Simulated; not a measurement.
## Structure optimisation: potassium, beta-Sn type

These are results of DFT, LDA (PW92), plane waves (420 eV) with PAW, scalar-relativistic, not measurements. The PAW files were generated under PBE, with cores re-solved for the functional.

k-point mesh 8×8×6, Fermi-Dirac smearing 0.1 eV, no spin polarisation. Cell and atoms relax.

Starting structure:

```cif
data_structure
_symmetry_space_group_name_H-M 'P 1'
_symmetry_Int_Tables_number 1
_cell_length_a 6.2051
_cell_length_b 6.2051
_cell_length_c 6.2051
_cell_angle_alpha 97.454
_cell_angle_beta 97.454
_cell_angle_gamma 137.779
_cell_volume 149.78
loop_
_atom_site_label
_atom_site_type_symbol
_atom_site_fract_x
_atom_site_fract_y
_atom_site_fract_z
_atom_site_occupancy
K1 K 0.00000 0.00000 0.00000 1
K2 K 0.75000 0.25000 0.50000 1
```

Problem. The pressure at the start is -0.4 GPa. By how much does the volume change?

Solution. From 74.89 to 64.50 Å³ per atom, -13.9 %. The final cell has a = 4.486 Å, b = 7.879 Å, c = 7.301 Å, β = 90.51°.

The cell has left the beta-Sn structure type; it ends in C2/c.

Problem. How much energy does the relaxation gain?

Solution. 77.0 meV per atom.

The k-point mesh keeps fewer symmetry operations than the starting structure has, so the cell can leave it.

Run time: the run behind this (2 atoms in its input) needed 1.9 min of wall time on 2 threads of Arm Neoverse V1. The host was shared, so the time is rough. The program was a development build.
